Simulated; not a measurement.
CdBr2 in the fluorite structure, relaxed with r2SCAN, was run under altered settings. All numbers are computed, without spin polarisation but where a row says otherwise.

```
CELL_PARAMETERS angstrom
0.00000 3.47043 3.47043
3.47043 0.00000 3.47043
3.47043 3.47043 0.00000
ATOMIC_POSITIONS crystal
Cd 0.00000 0.00000 0.00000
Br 0.25000 0.25000 0.25000
Br 0.75000 0.75000 0.75000
```

The base run's other keys:
```yaml
kpoints:
  mp_grid: { grid: [4, 4, 4] }
hamiltonian:
  xc: hse06
scf:
  occupations: { method: fixed }
  n_extra_bands: 4
```

It takes 13 iterations with 1639 plane waves at 420 eV and 8 k points, and leaves a mean stress of +0.06 GPa. The gap over this mesh is 1.408 eV.

Outcomes, with energy and stress as changes against the base:
```
                                  setting            outcome  ΔF (meV/atom)  Δ mean stress (GPa)  gap on the mesh (eV)  iterations
 PBE hybrid, exx coeff 0.5, omega 0.3 1/Å          converged              –                 -0.7                 2.242          18
 PBE hybrid, exx coeff 0.1, omega 0.1 1/Å          converged              –                 +0.6                 0.842          11
   PBE hybrid, exx coeff 0.05, unscreened          converged              –                 +0.9                 0.639          11
PBE hybrid, exx coeff -0.2, omega 0.3 1/Å            refused              –                    –                     –           –
                       basis.ecutwfc: 250  converged, warned           +605                 -0.1                 1.443          13
        scf.occupations: fermi_dirac 0.05          converged            0.0                  0.0                 1.408          16
```
A dash marks a value that wasn't obtained or can't be compared. Stress is positive in compression.

- PBE hybrid, exx coeff 0.5, omega 0.3 1/Å. That is 50 % exact exchange, screened with ω = 0.3 1/Å, against HSE06's 25 % screened at 0.208 1/Å. The mean stress moves by -0.7 GPa and the gap on the mesh by +0.835 eV (to 2.242). Totals of different functionals aren't comparable.
- PBE hybrid, exx coeff 0.1, omega 0.1 1/Å. That is 10 % exact exchange, screened with ω = 0.1 1/Å, against HSE06's 25 % screened at 0.208 1/Å. The mean stress moves by +0.6 GPa and the gap on the mesh by -0.566 eV (to 0.842). Totals of different functionals aren't comparable. The program warns that on this mesh the truncation of the exchange isn't bounded, so part of the change can be an error of the mesh.
- PBE hybrid, exx coeff 0.05, unscreened. That is 5 % exact exchange, at all ranges, against HSE06's 25 % screened at 0.208 1/Å. The mean stress moves by +0.9 GPa and the gap on the mesh by -0.768 eV (to 0.639). Totals of different functionals aren't comparable.
- PBE hybrid, exx coeff -0.2, omega 0.3 1/Å. The program doesn't start. Error: invalid value for `hamiltonian.xc.exx.coeff`: must be finite and in (0, 1]; got -0.2
- basis.ecutwfc: 250. 749 plane waves in place of 1639. The free energy moves by +605 meV an atom, the mean stress by -0.1 GPa and the gap on the mesh by +0.035 eV (to 1.443). The basis is too small: these are errors of the cutoff. Warned: cutoff below recommended.

Within 1 meV an atom, 0.1 GPa and 0.005 eV of the base stay: scf.occupations: fermi_dirac 0.05.

Spin-orbit coupling is left out.

The program warns that its thresholds are loose for a hybrid's stress.

The meshes of the hybrids are coarse, so their gaps aren't converged to the digits shown.

Run times: 6 of the runs behind this (inputs of 3 atoms) took 5 to 10 s of wall time each (median 8.6 s), on 4 threads (processor not recorded). Among them: HSE06 single point, 8.8 s. Launch command: `dft run input.yaml --threads 4 --pin off --max-ram 3686MiB --backend cpu --events-out ev --progress --plain --runs-dir out`. The program was a development build.
